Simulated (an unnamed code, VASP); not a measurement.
# Si24H7Cl in two plane-wave programs, part 2 of 2

One calculation is typed for both programs; each brings its own data sets. How far apart do they land? Of the first pair: The structure shown is the start of the unnamed-code relaxation below; VASP solves that cell, so the two are compared at the walk's first step.

VASP 6.6.1 and the unnamed code.

So far. Step 4 (Side by side): The forces differ by 7.0 meV/Å r.m.s., which is 0.9 % of the r.m.s. force of 0.752 eV/Å (both taken over all components). Where the cell holds vacuum, a pressure given here is an average over it and none of the material. Step 5 (unnamed code: relaxation, PBE): This is the run of step 2 again, met here at its other cell.

## 6. VASP: single point, PBE, relaxed atoms in a fixed cell, pair 2

Level of this step: PBE; plane waves and PAW (Cl, H, Si) (VASP).

The same cell, functional, mesh and smearing now go to VASP, with its own data sets.

Input file INCAR:

```
SYSTEM = Si24H7Cl
PREC = Accurate
ENCUT = 400
EDIFF = 1E-06
NELM = 120
ISMEAR = -1
SIGMA = 0.02
LREAL = Auto
ALGO = Normal
GGA = PE
NBANDS = 80
LORBIT = 11
LWAVE = .FALSE.
LCHARG = .FALSE.
ISIF = 2
LDIPOL = .TRUE.
IDIPOL = 3
DIPOL = 0.5 0.5 0.488
LVHAR = .TRUE.
LASPH = .TRUE.
GGA_COMPAT = .FALSE.
EFERMI = MIDGAP
NELMDL = -8
KPAR = 2
```

Input file POSCAR:

```
Si24H7Cl
1.0
    7.6791796437      0.0000000000      0.0000000000
    3.8395898218      6.6503646517      0.0000000000
    0.0000000000      0.0000000000     24.5937769138
Cl H Si
1 7 24
Direct
    0.0000000000      0.0000000000      0.7161024986
    0.5004318722      0.9991362557      0.6934169233
    0.9991362557      0.5004318722      0.6934169233
    0.5004318722      0.5004318722      0.6934169233
    0.0000000000      0.0000000000      0.2846248470
    0.5000000000      0.0000000000      0.2846248470
    0.0000000000      0.5000000000      0.2846248470
    0.5000000000      0.5000000000      0.2846248470
    0.0000000000      0.0000000000      0.6306046876
    0.4997449778      0.0005100443      0.6323668425
    0.0005100443      0.4997449778      0.6323668425
    0.4997449778      0.4997449778      0.6323668425
    0.8324494690      0.3351010621      0.6004243891
    0.3333333333      0.3333333333      0.6006775089
    0.8324494690      0.8324494690      0.6004243891
    0.3351010621      0.8324494690      0.6004243891
    0.8334266371      0.3331467258      0.5042837886
    0.3333333333      0.3333333333      0.5046008612
    0.8334266371      0.8334266371      0.5042837886
    0.3331467258      0.8334266371      0.5042837886
    0.1667882351      0.1667882351      0.4718684176
    0.6664235297      0.1667882351      0.4718684176
    0.1667882351      0.6664235297      0.4718684176
    0.6666666667      0.6666666667      0.4718146729
    0.1666666667      0.1666666667      0.3758573980
    0.6666666667      0.1666666667      0.3758573980
    0.1666666667      0.6666666667      0.3758573980
    0.6666666667      0.6666666667      0.3758573980
    0.0000000000      0.0000000000      0.3439894580
    0.5000000000      0.0000000000      0.3439894580
    0.0000000000      0.5000000000      0.3439894580
    0.5000000000      0.5000000000      0.3439894580
```

Input file KPOINTS:

```
Automatic mesh
0
Gamma
3 3 1
0 0 0
```

Potentials, in the order of the species: Cl, H and Si (PBE family, release 64).

Run with:

```bash
> mpirun -np 4 vasp_std
```

The log of the run:

```text
[... set-up lines as in an earlier step ...]
 entering main loop
       N       E                     dE             d eps       ncg     rms          rms(c)
DAV:   1     0.470321606461E+03    0.47032E+03   -0.32010E+04   480   0.834E+02
DAV:   2    -0.103298005128E+03   -0.57362E+03   -0.55125E+03   672   0.176E+02
DAV:   3    -0.158454871775E+03   -0.55157E+02   -0.54313E+02   560   0.527E+01
DAV:   4    -0.160706657765E+03   -0.22518E+01   -0.22431E+01   672   0.126E+01
[...]
DAV:  32    -0.156319126207E+03   -0.34055E-05   -0.13187E-07   416   0.780E-04    0.175E-03
DAV:  33    -0.156319127318E+03   -0.11115E-05   -0.56426E-08   368   0.772E-04    0.634E-04
DAV:  34    -0.156319127725E+03   -0.40647E-06   -0.55929E-08   352   0.552E-04
   1 F= -.15631913E+03 E0= -.15631913E+03  d E =-.454706E-12
```

OUTCAR, selected parts (step 6):

```text
  Total        5.2596632      5.2596632      3.5388363     -0.0000000      0.0000000     -0.0000000
  in kB        6.7093894      6.7093894      4.5142493     -0.0000000      0.0000000     -0.0000000
  external PRESSURE =       5.9776760 kB  Pullay stress =       0.0000000 kB

 POSITION                                       TOTAL-FORCE (eV/Angst)
 -----------------------------------------------------------------------------------
      0.00000      0.00000     17.61167         0.000000     -0.000000     -0.050660
      7.67918      6.64462     17.05374        -0.000000      0.000329     -0.004284
      9.59400      3.32805     17.05374         0.000285     -0.000164     -0.004284
      5.76436      3.32805     17.05374        -0.000285     -0.000164     -0.004284
      0.00000      0.00000      7.00000         0.000000     -0.000000     -0.770414
      3.83959      0.00000      7.00000        -0.000000      0.000098     -0.771034
      1.91979      3.32518      7.00000         0.000085     -0.000049     -0.771034
      5.75938      3.32518      7.00000        -0.000085     -0.000049     -0.771034
      0.00000      0.00000     15.50895         0.000000     -0.000000      0.049737
      3.83959      0.00339     15.55229         0.000000     -0.000258     -0.000547
      1.92273      3.32349     15.55229        -0.000223      0.000129     -0.000547
      5.75645      3.32349     15.55229         0.000223      0.000129     -0.000547
      7.67918      2.22854     14.76670        -0.000000      0.001910     -0.000398
      3.83959      2.21679     14.77293         0.000000     -0.000000     -0.001523
[...]
-----------------------------------------------------------------------------------
    total drift:                                0.000000      0.000000     -0.000937

  FREE ENERGIE OF THE ION-ELECTRON SYSTEM (eV)
  ---------------------------------------------------
  free  energy   TOTEN  =      -156.3191277248 eV

  energy  without entropy=     -156.3191277248  energy(sigma->0) =     -156.31912772

[... 2 parts as in an earlier step ...]

[... 1 further part left out ...]
[key lines of the parts left out:]
E-fermi :  -0.0789
```

## 7. Comparison

Both answers:

| quantity | unnamed code | VASP | difference |
| --- | --- | --- | --- |
| gap on the k mesh (eV) | 1.104 | 1.107 | -0.002 |

Forces on 10 of the 32 atoms, those with the largest forces and the largest differences (eV/Å; atoms numbered as in POSCAR):

```
atom       unnamed x, y, z          VASP x, y, z
 Cl1  0.000, 0.000, -0.010  0.000, 0.000, -0.051
  H5  0.000, 0.000, -0.776  0.000, 0.000, -0.770
  H6  0.000, 0.000, -0.777  0.000, 0.000, -0.771
  H7  0.000, 0.000, -0.777  0.000, 0.000, -0.771
  H8  0.000, 0.000, -0.777  0.000, 0.000, -0.771
 Si9   0.000, 0.000, 0.012   0.000, 0.000, 0.050
Si29   0.000, 0.000, 0.855   0.000, 0.000, 0.851
Si30  0.000, -0.002, 0.849  0.000, -0.002, 0.845
Si31  -0.001, 0.001, 0.849  -0.001, 0.001, 0.845
Si32   0.001, 0.001, 0.849   0.001, 0.001, 0.845
```

The forces differ by 5.9 meV/Å r.m.s., which is 2.5 % of the r.m.s. force of 0.234 eV/Å (both taken over all components). A gap on the mesh is an upper bound, since the band edges may lie between its points. Where the cell holds vacuum, a pressure given here is an average over it and none of the material.

## 8. Results

```yaml
r_m_s_force_difference_single_point_pbe_start_cell_pair_1: 0.93 % of the r.m.s. force
r_m_s_force_difference_single_point_pbe_relaxed_atoms_in_a_fixed_cell_pair_2: 2.5 % of the r.m.s. force
```

The r.m.s. force difference is 2.5 % of the r.m.s. force (single point, PBE, relaxed atoms in a fixed cell, pair 2), within the 3 % picked in this series as the mark of a large difference. How closely two codes agree says nothing of how well the functional describes the real material.

[Lines on the potential files, build, host, timing and source positions are cut from VASP's logs without a mark.]

[Logs are printed without paths, hosts, clocks, repeated set-up lines and the standing remarks that a program may print on its own settings, such as how far it seeks lower states.]

[Hosts, paths, dates, database ids (printed as entryN), source tags and the programs' standing remarks are cut or masked in the printed files.]

[VASP runs that did not converge can be left out without a line of their own.]
